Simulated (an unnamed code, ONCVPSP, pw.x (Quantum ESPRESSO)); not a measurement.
# Equation-of-state test of one ONCV potential (silicon)

```json
{"Element": "Si", "Generator": "ONCVPSP 4.0.1.1 (patched build)", "Type": "optimised norm-conserving Vanderbilt (ONCV)", "Functional": "PBEsol", "Relativity": "scalar-relativistic", "Frozen core": "[Ne]", "Valence charge": "4", "Reference configuration": "3s2 3p2", "Partial waves": "3s: rc 1.80 bohr, ncon 4, nbas 8, qcut 4 1/bohr, 2 projectors, debl 0.7 Ha; 3p: rc 2.10 bohr, ncon 4, nbas 7, qcut 4.3 1/bohr, 3 projectors, debl 1.5 Ha; d scattering state at 0.09 Ha: rc 1.75 bohr, ncon 4, nbas 8, qcut 6 1/bohr, 1 projector", "Local potential": "polynomial inside 1.60 bohr (lpopt 5, dvloc0 0 Ha)", "Core correction": "none"}
```

Crystal test: fcc Si in pw.x 7.5, no spin, 15³ k-points, Fermi–Dirac smearing 0.01 Ry, cutoffs 60/240 Ry. The reference is all-electron LAPW (unnamed code) with the same functional, mesh and smearing; V0 and B0 come from Birch–Murnaghan fits to the pressures at five volumes. Errors are pseudo minus all-electron; Δ is the rms difference of the E(V) curves that follow from these fits, minima aligned, over ±6 % about the mean V0. Mesh and smearing are coarse, so the numbers serve the comparison and aren't converged zero-temperature values; the lattice is a test structure that the element need not adopt.

All-electron: a0 = 3.832 Å (V0 = 14.07 Å³/atom), B0 = 91.1 GPa.

Question: How far does the potential miss the all-electron equation of state?

Answer: mean pressure error (GPa): +0.26; a0 (Å): 3.835; a0 error (%): +0.09; B0 error (%): -0.5; Δ (meV/atom): 0.8.

| V (Å³/atom) | P all-electron (GPa) | P pseudo (GPa) |
| --- | --- | --- |
| 13.301 | 5.73 | 6.02 |
| 13.651 | 2.91 | 3.18 |
| 14.001 | 0.43 | 0.69 |
| 14.351 | -1.75 | -1.51 |
| 14.701 | -3.67 | -3.44 |

Question: At the middle volume, how do free energy and pressure move when the wave cutoff is lowered (ecutrho kept at four times it)?

Answer:

```tsv
cutoff (Ry)	shift of F (meV/atom)	shift of P (GPa)
27	+12.2	-0.25
36	+3.6	-0.00
48	+2.4	-0.02
```

Input at the middle volume:

```
&control
  calculation='scf', prefix='x', pseudo_dir='./', outdir='./tmp', tstress=.true., disk_io='low'
/
&system
  ibrav=0, nat=1, ntyp=1, ecutwfc=60, ecutrho=240, nbnd=9,
  occupations='smearing', smearing='fd', degauss=0.01
/
&electrons
  conv_thr=1e-09, mixing_beta=0.4, electron_maxstep=70
/
ATOMIC_SPECIES
Si 1.0 Si.UPF
CELL_PARAMETERS angstrom
  0.00000000 1.91297673 1.91297673
  1.91297673 0.00000000 1.91297673
  1.91297673 1.91297673 0.00000000
ATOMIC_POSITIONS crystal
Si 0.0000 0.0000 0.0000
K_POINTS automatic
15 15 15 0 0 0
```

```bash
pw.x < Si.scf.in > Si.scf.out
```

Lines of the output:

```
Message from routine setup:
     using ibrav=0 with symmetry is DISCOURAGED, use correct ibrav instead
     lattice parameter (alat)  =       5.1124  a.u.
     unit-cell volume          =      94.4834 (a.u.)^3
     number of electrons       =         4.00
     number of Kohn-Sham states=            9
     kinetic-energy cutoff     =      60.0000  Ry
     charge density cutoff     =     240.0000  Ry
     scf convergence threshold =      1.0E-09
     Exchange-correlation= PBESOL
     number of k points=   120  Fermi-Dirac smearing, width (Ry)=  0.0100
     iteration #  1     ecut=    60.00 Ry     beta= 0.40
     total energy              =      -7.86211302 Ry
     estimated scf accuracy    <       0.00386816 Ry
     iteration #  2     ecut=    60.00 Ry     beta= 0.40
     total energy              =      -7.86179769 Ry
     estimated scf accuracy    <       0.00119404 Ry
     iteration #  3     ecut=    60.00 Ry     beta= 0.40
     total energy              =      -7.86184267 Ry
     estimated scf accuracy    <       0.00000242 Ry
     iteration #  4     ecut=    60.00 Ry     beta= 0.40
     total energy              =      -7.86184332 Ry
     estimated scf accuracy    <       0.00000009 Ry
     iteration #  5     ecut=    60.00 Ry     beta= 0.40
     total energy              =      -7.86184334 Ry
     estimated scf accuracy    <          2.5E-09 Ry
     iteration #  6     ecut=    60.00 Ry     beta= 0.40
     the Fermi energy is    11.1305 ev
!    total energy              =      -7.86184334 Ry
     estimated scf accuracy    <          4.0E-10 Ry
     smearing contrib. (-TS)   =      -0.00196889 Ry
     The total energy is F=E-TS. E is the sum of the following terms:
     one-electron contribution =       4.71998968 Ry
     hartree contribution      =       0.02720945 Ry
     xc contribution           =      -2.46077337 Ry
     ewald contribution        =     -10.14630021 Ry
     convergence has been achieved in   6 iterations
          total   stress  (Ry/bohr**3)                   (kbar)     P=        6.88
```

The run at the middle volume (120 k-points, 6 iterations) took about 13 s on one core of a shared host (Neoverse-N1, 64 threads, 124 GiB, load 60).
